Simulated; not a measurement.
# Mg3Zr2CuSi3: a bulk modulus from differences

The structure comes from a proposed guess, relaxed at this level; another structure or a mixture of phases may lie lower.

All numbers below come from an electronic-structure code, DFT PBE, scalar-relativistic, plane waves, PAW. Settings of the last relaxation (18-atom cell): 420 eV, 6×6×6 k points, Gaussian smearing of 0.10 eV, no spin polarisation.

```cif
data_structure
_symmetry_space_group_name_H-M 'P6_3/mcm'
_symmetry_Int_Tables_number 193
_cell_length_a 7.9537
_cell_length_b 7.9537
_cell_length_c 5.9525
_cell_angle_alpha 90.000
_cell_angle_beta 90.000
_cell_angle_gamma 120.000
_cell_volume 326.11
loop_
_atom_site_label
_atom_site_type_symbol
_atom_site_symmetry_multiplicity
_atom_site_Wyckoff_symbol
_atom_site_fract_x
_atom_site_fract_y
_atom_site_fract_z
_atom_site_occupancy
Mg1 Mg 6 g 0.72742 0.00000 0.75000 1
Zr1 Zr 4 d 0.66667 0.33333 0.50000 1
Si1 Si 6 g 0.00000 0.60540 0.25000 1
Cu1 Cu 2 b 0.00000 0.00000 0.50000 1
```

The cell was set to several volumes, with shape and atoms relaxed at each where symmetry leaves them free. Pressure is positive in compression, and energies count from the lowest row. No row has a gap on its mesh.

```
row  V (Å³/atom)  P (GPa)  ΔE (meV/atom)
  1       15.943    13.27           80.3
  2       16.487     9.10           42.7
  3       17.030        ?              ?
  4       17.574     2.60            4.4
  5       18.117     0.00            0.0
  6       18.661    -2.28            3.8
  7       19.204    -4.25           15.0
  8       19.929    -6.46           39.3
```

Question: Find B = −V·ΔP/ΔV from rows 4 and 6 and from rows 1 and 2, and from the two its slope B′ and its value B0 at zero pressure.

Answer: Rows 4 and 6 give −(17.574 + 18.661)/2 × (-2.28 − (2.60))/(18.661 − 17.574) = 81.3 GPa at a mean pressure of 0.16 GPa. Rows 1 and 2 give −(15.943 + 16.487)/2 × (9.10 − (13.27))/(16.487 − 15.943) = 124.3 GPa at a mean pressure of 11.18 GPa. So B′ = (124.3 − 81.3)/(11.18 − (0.16)) = 3.90 and B0 = 81.3 − 3.90 × (0.16) = 80.7 GPa. A third-order Birch–Murnaghan fit to all the energies gives B0 = 80.8 GPa and B′ = 3.7.

Question: Estimate the pressure and energy of row 3.

Answer: From row 5, V0 = 18.117 × (1 + (0.00)/80.7) = 18.117 Å³/atom. Murnaghan's form P = (B0/B′)·[(V0/V)^B′ − 1] gives (80.7/3.90) × [(18.117/17.030)^3.90 − 1] = 5.65 GPa; the computed pressure is 5.58 GPa, so the estimate is off by +0.07 GPa. The work of compression from row 4, with the mean of the two pressures, gives ΔE = 4.4 + (5.65 + 2.60)/2 × (17.574 − 17.030)/160.2 × 1000 = 18.4 meV/atom (1 eV/Å³ = 160.2 GPa); the computed value is 18.1 meV/atom.

All volumes keep the k mesh of the relaxed cell. A structure relaxed within its symmetry needn't be a true minimum.

Wall-clock times with 18 atoms in the input, where recorded: PBE cell relaxation (2 runs), 78 s to 7.5 min each; PBE fixed-volume relaxation (7 runs), 4.2 to 5.4 min each. They ran on one thread of AMD EPYC 7R43 (Zen 3). Launch command: `dft run input.yaml --threads 1 --pin off --max-ram 2560MiB --backend cpu --events-out ev --progress --plain --runs-dir out`. This isn't a like-for-like benchmark. The hosts were shared, so the times are rough. The program was a development build.
